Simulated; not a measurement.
Theory: DFT PBE, scalar-relativistic, plane waves, PAW. Settings: cutoff 420 eV, Γ-centred meshes spaced at most about 0.3 Å⁻¹, and about 0.25 Å⁻¹ or finer for metals (2π included), Gaussian smearing. No spin polarisation in the final relaxations.

These are static total energies at zero pressure. All come from trial cells, and lower structures may exist.

Question: Order these relaxed structures of CdHgP by energy, lowest first, with the energy over the lowest of them.
A.

```xyz
6
Lattice="5.0068 0.0000 0.0000 0.0000 5.0068 0.0000 0.0000 0.0000 6.1620" Properties=species:S:1:pos:R:3 pbc="T T T"
Cd    0.0000    0.0000    4.6215
Cd    0.0000    0.0000    1.5405
Hg    2.5034    2.5034    0.0000
Hg    2.5034    2.5034    3.0810
P     2.5034    0.0000    3.0810
P     0.0000    2.5034    0.0000
```

B.

```xyz
6
Lattice="4.9636 0.0000 0.0000 0.0000 4.9636 0.0000 0.0000 0.0000 6.0866" Properties=species:S:1:pos:R:3 pbc="T T T"
Cd    0.0000    0.0000    1.3462
Cd    0.0000    0.0000    4.3895
Hg    2.4818    2.4818    0.3938
Hg    2.4818    2.4818    3.4371
P     2.4818    0.0000    2.8250
P     0.0000    2.4818    5.8684
```

Answer: B (0 meV/atom), A (10 meV/atom). Forms: B P4_2mc; A P4_2/mmc. Counting P atoms around Cd and Hg (those within 1.25 times the shortest such distance or 1.15 times the sum of covalent radii): B has Cd 4, Hg 2; A has Cd 4, Hg 2. Even the lowest lies +0.21 eV/atom against the elements.

The k mesh leaves some 4 meV/atom of noise in the energy of each metallic cell. These runs have no spin–orbit coupling, which can matter for Hg. Cells relaxed within their symmetry can be saddle points. The P4_2mc cell of CdHgP came from shaking the P4_2/mmc one. Some structure types and database cells were kept out of the candidates from the start, so a known form may be missing.

Of two of the runs behind this (PBE cell relaxation; inputs of 6 atoms), the shorter took 35 s of wall time and the longer 83 s, on one thread of AMD EPYC 9R45 (Zen 5). Launch command: `dft run input.yaml --threads 1 --pin off --max-ram 2048MiB --backend cpu --events-out ev --progress --plain --runs-dir out`. The hosts were shared, so the times are rough. The program was a development build.
